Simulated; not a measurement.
## A Si vacancy in α-quartz SiO2, 71 atoms, charge −3

All numbers come from an electronic-structure code (PAW, plane waves, no spin–orbit coupling) at the single k point (¼, ¼, ¼) without its symmetry partners. The atoms were relaxed with PBEsol in a fixed cell; other functionals are single points on those atoms unless said otherwise. The valence top and gap of the host come from its small cell on a dense mesh, with the band extrema sought between the mesh points, lined up by the mean potential, PBEsol gap 5.72 eV, HSE06 gap 7.67 eV. The charge correction uses an assumed dielectric constant of 4.5.

Cell: a = 9.902 Å, b = 9.902 Å, c = 10.886 Å, α = 90.00°, β = 90.00°, γ = 120.00°.

Nearest atoms after relaxation, from the placed atom (for vacancies from the middle of the vacant sites): O at 1.88 Å, O at 1.89 Å, O at 2.07 Å, O at 2.07 Å, Si at 2.88 Å, Si at 2.88 Å, Si at 3.10 Å, Si at 3.10 Å.

Chemical potentials μ are those of reference phases of the elements at zero temperature by the same functional (the usual solids, diamond for C, grey Sn, and the molecules H2, N2, O2, F2, Cl2, Br2 and S8).

| functional | E(defect) − E(host) − Σ nμ + q·E_VBM (eV) | monopole (eV) | alignment (eV) | formation energy at E_F = VBM (eV) | moment (μB) | wall time, shared host |
| --- | --- | --- | --- | --- | --- | --- |
| PBEsol | 20.47 | 4.19 | 0.26 | 24.92 | 1.0 | 5.8 min on 7 threads of Neoverse-V2 (relaxation) |

Problem. Estimate the formation energy and moment that HSE06 gives on these atoms.

Solution. 29.90 eV at E_F = VBM (25.40 eV before the monopole term 4.19 eV and the alignment 0.31 eV), moment 1.0 μB.

HSE06 one-electron levels near the gap (the ten most localised at most), from the host's valence top, not corrected for the charge's images:

| level (eV) | spin | filling | atoms sharing it | element of the atom with most weight |
| --- | --- | --- | --- | --- |
| 0.01 | down | 1.00 | 3.1 | O |
| 0.04 | down | 1.00 | 3.2 | O |
| 1.35 | up | 1.00 | 3.3 | O |
| 1.49 | up | 1.00 | 3.4 | O |
| 1.49 | down | 1.00 | 3.8 | O |
| 1.64 | down | 1.00 | 3.6 | O |
| 1.70 | up | 1.00 | 3.6 | O |
| 1.71 | down | 1.00 | 3.4 | O |
| 1.86 | down | 1.00 | 3.2 | O |
| 2.64 | down | 1.00 | 3.8 | O |

PBEsol tends to spread a hole over several anions where a hybrid would trap it on one, and single points on PBEsol atoms lack that distortion.

All elements are taken at their own reference at once; growth conditions shift these energies, within the limits that competing phases set.

One k point and a cell of this size can leave errors of several tenths of an eV in such numbers.

Removing silicon leaves four oxygen neighbours without their cation. Their 2p dangling orbitals lack four electrons in the neutral vacancy, so three added electrons leave one hole, in line with the moment of 1.0 μB. These oxygens sit farther from the vacancy centre than a normal Si–O bond length, as expected when the cation's attraction is gone and negatively charged anions repel one another. The filled levels from 1.35 to 2.64 eV lie in the lower half of the gap and have mainly oxygen character, which fits non-bonding 2p states raised by the loss of Si–O bonding and by the negative charge. The hole's own level is not among those listed, so its location remains open.

The formation energy falls steeply as the Fermi level rises, yet with silicon at its elemental reference it stays positive up to the conduction edge in both functionals. The higher HSE06 value probably reflects largely a deeper valence top, from which the three added electrons are counted. Without other charge states, no charge transition level follows.
